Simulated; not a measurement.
**TiPbO3 (110): surface energy and levels**

This session takes TiPbO3 and sets out to compute energy, relaxation and work function or band edges of the (110) face.

Computed with an electronic-structure code (DFT PBE, scalar-relativistic, plane waves, PAW, unless a step's input says otherwise).

1 further run of the same task is left out (set aside as unsound or not needed). Runs told in other sessions of the task aren't counted.

### 1 The system as given

The structure is cubic, space group Pm-3m (No. 221). The conventional cell has a = 3.966 Å, b = 3.966 Å, c = 3.966 Å, α = 90.00°, β = 90.00°, γ = 90.00°. Around Pb (site symmetry m-3m) lie 12 O at 2.80 Å. Ti (site symmetry m-3m) is surrounded by 6 O at 1.98 Å. O (site symmetry 4/mmm) has 2 Ti at 1.98 Å and 4 Pb at 2.80 Å in its first shell of neighbours.

Structure file:

```xyz
5
Lattice="3.9665 0.0000 0.0000 0.0000 3.9665 0.0000 0.0000 0.0000 3.9665" Properties=species:S:1:pos:R:3 pbc="T T T"
Pb    0.0000    0.0000    0.0000
Ti    1.9832    1.9832    1.9832
O     0.0000    1.9832    1.9832
O     1.9832    1.9832    0.0000
O     1.9832    0.0000    1.9832
```

It is the result of an earlier relaxation at this level (volume 12.48 Å³/atom; gap on the mesh: 1.66 eV).

### 2 Band edges and mean potential of the bulk

input.yaml

```yaml
crystal:
  lattice:
    - [3.9664957943, 0.0, 0.0]
    - [0.0, 3.9664957943, 0.0]
    - [0.0, 0.0, 3.9664957943]
  atoms:
    - { symbol: Pb, position: [0.0, 0.0, 0.0] }
    - { symbol: Ti, position: [0.5, 0.5, 0.5] }
    - { symbol: O, position: [0.0, 0.5, 0.5] }
    - { symbol: O, position: [0.5, 0.5, 0.0] }
    - { symbol: O, position: [0.5, 0.0, 0.5] }
basis:
  ecutwfc: 420
kpoints:
  mp_grid: { grid: [8, 8, 8] }
  band_path: { path: [VBM, CBM], npoints: 2 }
hamiltonian:
  xc: pbe
scf:
  occupations: { method: gaussian, width: 0.02 }
output:
  forces: true
  stress: true
  eigenvalues: true
  write_density: true
  write_potential: true
  elf: true
  volumetric_format: npy
```

The run is started by

```bash
> dft run input.yaml --threads 4 --pin off --max-ram 9216MiB --backend cpu --events-out ev --progress --plain --runs-dir out
```

The program printed, shortened:

```text
Warning: RAYON_NUM_THREADS=4 ignored (pool sized by the plan → 4); use --threads N
[...]
Pseudopotentials: kind: paw
Pseudopotential: Pb, paw, valence charge 14, recommended cutoff 420 eV (normal), Pb.paw
Pseudopotential: Ti, paw, valence charge 12, recommended cutoff 420 eV (normal), Ti.paw
Pseudopotential: O, paw, valence charge 6, recommended cutoff 420 eV (normal), O.paw
Functional definition: PBE
[...]
Crystal: 5 atoms, lattice volume = 62.405 Å³
Basis set: ecut = 420 eV, 1213 PW (Γ), exchange–correlation on 54×54×54 points (8 copies of the dense FFT grid, shifted against one another)
Bands: 27, of which v1, the nominal top of the filled ones, is band 22 counted from 1 (21 counted from 0)
Symmetry: 48 space group operations
Space group: Pm-3m (ITA 221), of the structure as read, at distance tolerance 4.0e-5 Å
k-points: 35 of 512
[...]
SCF iter   1: F=—  HF=-16112.338356 eV  |F-HF|=—  |Δ(HF+E_count)|=         —  Δρ=1.35e-3  dr2=1.52e-3  ethr=1.77e-3  ⟨swp⟩=6.7  Hψ=4480  notcnv=0
[...]
SCF iter   6: F=-16112.337757 eV  HF=-16112.337757 eV  |F-HF|=1.86e-10  |Δ(HF+E_count)|=   7.41e-8  Δρ=2.98e-6  dr2=4.15e-9  ethr=1.07e-10  ⟨swp⟩=9.0  Hψ=6292  notcnv=0
[...]
NSCF: frozen V_eff on 20 k-points
NSCF: frozen V_eff on 20 k-points
NSCF: frozen V_eff on 20 k-points
NSCF: frozen V_eff on 15 k-points
NSCF: frozen V_eff on 8 k-points
NSCF: frozen V_eff on 8 k-points
NSCF: frozen V_eff on 8 k-points
NSCF: frozen V_eff on 8 k-points
NSCF: frozen V_eff on 8 k-points
NSCF: frozen V_eff on 3 k-points
SCF converged after 6 iterations
Free energy (F): -16112.337757 eV
[...]
E sigma→0 (E₀):  -16112.337757 eV
Fermi energy:    11.318301 eV
[...]
--- Forces (eV/Å), atoms counted from 1 ---
  atom   1  Pb    -0.00000000     0.00000000     0.00000000
  atom   2  Ti     0.00000000    -0.00000000    -0.00000000
  atom   3  O      0.00000000     0.00000000     0.00000000
  atom   4  O      0.00000000    -0.00000000    -0.00000000
  atom   5  O      0.00000000    -0.00000000     0.00000000
[...]
--- Stress (GPa, compression-positive) ---
       -0.001509       0.000000       0.000000
        0.000000      -0.001509       0.000000
        0.000000       0.000000      -0.001509
  P = ⅓ Tr σ = -0.0015 GPa (-0.015 kbar)
--- Band table (eV; the first three rows and the last of 35) ---
  k-point 0: bands = ["-46.3890", "-22.6168", "-22.6168", "-22.6168", "-7.3664", "-6.3146", "-6.3146", "-5.0947", "-5.0947", "-5.0947", "-4.9542", "-4.9542", "4.5669", "6.7089", "6.7089", "6.7089", "9.0653", "9.0653", "9.0653", "9.5420", "9.5420", "9.5420", "12.1460", "12.1460", [...]
[...]
```

Run time: 2.4 s. Hardware: 4 threads of Arm Neoverse V2, shared host; peak memory 0.39 GiB.

It gives the reference energy and the valence top over the mean potential, needed to line up the bands later. Its energy with the smearing taken to zero: -3222.4676 eV/atom.

### 3 The (110) slab

Planes are indexed in the bulk's conventional cell (Pm-3m (No. 221)), a = 3.966 Å, b = 3.966 Å, c = 3.966 Å, α = 90.00°, β = 90.00°, γ = 90.00°.

The slab is a (110) slab, 11.2 Å thick as cut, with 15 Å of vacuum; its outer planes are O (top) and O (bottom).

The slab as cut. Its planes from the bottom up:

```tsv
plane	atoms per cell	height over the lowest (Å)
1	O2	0.00
2	TiPbO	1.40
3	O2	2.80
4	TiPbO	4.21
5	O2	5.61
6	TiPbO	7.01
7	O2	8.41
8	TiPbO	9.82
9	O2	11.22
```

### 4 Single point on the unrelaxed (110) slab

A dipole layer in the vacuum cancels the field that periodic copies would set up if the slab's two faces differ.

input.yaml

```yaml
crystal:
  lattice:
    - [3.9664957943, 0.0, 0.0]
    - [0.0, 5.6094721475, 0.0]
    - [0.0, 0.0, 26.2189442949]
  atoms:
    - { symbol: O, position: [0.5, 0.25, 0.2860527074] }
    - { symbol: O, position: [0.5, 0.75, 0.2860527074] }
    - { symbol: Pb, position: [0.0, 0.5, 0.3395395305] }
    - { symbol: Ti, position: [0.5, 0.0, 0.3395395305] }
    - { symbol: O, position: [0.0, 0.0, 0.3395395305] }
    - { symbol: O, position: [0.5, 0.75, 0.3930263537] }
    - { symbol: O, position: [0.5, 0.25, 0.3930263537] }
    - { symbol: Pb, position: [0.0, 0.0, 0.4465131768] }
    - { symbol: Ti, position: [0.5, 0.5, 0.4465131768] }
    - { symbol: O, position: [0.0, 0.5, 0.4465131768] }
    - { symbol: O, position: [0.5, 0.25, 0.5] }
    - { symbol: O, position: [0.5, 0.75, 0.5] }
    - { symbol: Pb, position: [0.0, 0.5, 0.5534868232] }
    - { symbol: Ti, position: [0.5, 0.0, 0.5534868232] }
    - { symbol: O, position: [0.0, 0.0, 0.5534868232] }
    - { symbol: O, position: [0.5, 0.75, 0.6069736463] }
    - { symbol: O, position: [0.5, 0.25, 0.6069736463] }
    - { symbol: Pb, position: [0.0, 0.0, 0.6604604695] }
    - { symbol: Ti, position: [0.5, 0.5, 0.6604604695] }
    - { symbol: O, position: [0.0, 0.5, 0.6604604695] }
    - { symbol: O, position: [0.5, 0.25, 0.7139472926] }
    - { symbol: O, position: [0.5, 0.75, 0.7139472926] }
basis:
  ecutwfc: 420
kpoints:
  mp_grid: { grid: [7, 5, 1] }
hamiltonian:
  xc: pbe
scf:
  occupations: { method: gaussian, width: 0.05 }
output:
  forces: true
  eigenvalues: true
  write_density: true
  write_potential: true
  elf: true
  volumetric_format: npy
efield:
  axis: 3
  dipole_correction: true
  ramp_width: 0.04
```

The run is started by

```bash
> dft run input.yaml --threads 4 --pin off --max-ram 9216MiB --backend cpu --events-out ev --progress --plain --runs-dir out
```

The program printed, shortened:

```text
Warning: RAYON_NUM_THREADS=4 ignored (pool sized by the plan → 4); use --threads N
[...]
[... 5 set-up lines as earlier in the session ...]
[...]
Crystal: 22 atoms, lattice volume = 583.370 Å³
Basis set: ecut = 420 eV, 11437 PW (Γ), exchange–correlation on 54×80×360 points (8 copies of the dense FFT grid, shifted against one another)
Bands: 116, of which v1, the nominal top of the filled ones, is band 94 counted from 1 (93 counted from 0)
Symmetry: 4 space group operations
k-points: 12 of 35
[...]
SCF iter   1: F=—  HF=-65572.429046 eV  |F-HF|=—  |Δ(HF+E_count)|=         —  Δρ=1.23e-2  dr2=1.91e0  ethr=1.77e-3  p=0.000 e·Å  D=3.30e-14 V/Å  ΔV_dip=-0.00 eV  dr2_dipole=7.94e-9  V_vac-E_F(+/−)=8.73/8.73 eV  ⟨swp⟩=7.2  Hψ=5999  notcnv=0  defer=115
[...]
WARN: The output density's exchange-correlation potential varies sharply where the density is thin. Do not read a vacuum level from v_tot or v_xc, or from such a field of the output density. On a cell that repeats whose density bears no net charge and no dipole along the vacuum's axis use [...]
SCF converged after 17 iterations
Free energy (F): -65572.280652 eV
[...]
E sigma→0 (E₀):  -65572.263424 eV
Entropy (-TS):   -0.034456 eV (-1.566 meV/atom)
Fermi energy:    -0.224587 eV
Dipole field:    D = 0.000001 V/Å  (p = 0.000003 e·Å, saw-weighted, corrected)
Work function:   Φ+ = 8.7125 eV   Φ− = 8.7126 eV
Levels:          The Fermi level and band energies are counted from a zero that moves with the ramp; work functions are not
[...]
--- Forces (eV/Å), atoms counted from 1 ---
  atom   1  O     -0.00000000    -0.59036873     1.48981464
  atom   2  O     -0.00000000     0.59036873     1.48981464
  atom   3  Pb     0.00000000    -0.00000000    -1.64398014
  atom   4  Ti     0.00000000     0.00000000    -2.90753248
  atom   5  O     -0.00000000     0.00000000     0.70639043
  atom   6  O     -0.00000000    -0.53278729     0.71381214
  atom   7  O     -0.00000000     0.53278729     0.71381214
  atom   8  Pb     0.00000000     0.00000000    -0.24279780
[...]
--- Band table (eV; the first three rows and the last of 12) ---
[...]
```

Wall time 51 s (4 threads of Arm Neoverse V2, shared host); peak memory 1.8 GiB.

This gives work function 8.71 eV.

Density in a lattice plane of the grid's cell (edges 3.97 and 26.22 Å, at 0.000 of the third edge), which holds Ti and O and Pb.

Ten even steps from '0' (0.00 e/Å³) to '9' (9.81 e/Å³):
```
000000
000000
000000
000000
000000
000000
720002
000000
712921
000000
920002
000000
512821
000000
000000
000000
000000
000000
000000
000000
```
Columns run along the first of these edges and rows up along the second, over one cell in 6 and 20 even steps from the bottom left corner. Atoms in the plane (fractional): Ti at (0.50, 0.34), O at (0.00, 0.34), Pb at (0.00, 0.45), Ti at (0.50, 0.55), O at (0.00, 0.55), Pb at (0.00, 0.66).

ELF in the same plane.

Values, 12 rows by 6 columns:
```
0.00 0.00 0.00 0.00 0.00 0.00
0.00 0.00 0.00 0.00 0.00 0.00
0.00 0.01 0.01 0.02 0.01 0.01
0.00 0.32 0.23 0.03 0.23 0.32
0.77 0.48 0.07 0.38 0.07 0.48
0.12 0.08 0.06 0.07 0.06 0.08
0.42 0.40 0.09 0.05 0.09 0.40
0.39 0.77 0.54 0.04 0.54 0.77
0.00 0.00 0.02 0.03 0.02 0.00
0.00 0.00 0.00 0.00 0.00 0.00
0.00 0.00 0.00 0.00 0.00 0.00
0.00 0.00 0.00 0.00 0.00 0.00
```
Columns run along the first of these edges and rows up along the second, over one cell in 6 and 12 even steps from the bottom left corner. Atoms in the plane (fractional): Ti at (0.50, 0.34), O at (0.00, 0.34), Pb at (0.00, 0.45), Ti at (0.50, 0.55), O at (0.00, 0.55), Pb at (0.00, 0.66).

Both are smooth fields of the valence electrons: close to the nuclei they are not physical.

The highest ELF values outside the cores: 0.90 beside O, off the lines to its neighbours, 0.6 Å from O; 0.85 in the shell around O, 0.6 Å from O.

(Part 1 of 2 ends here.)
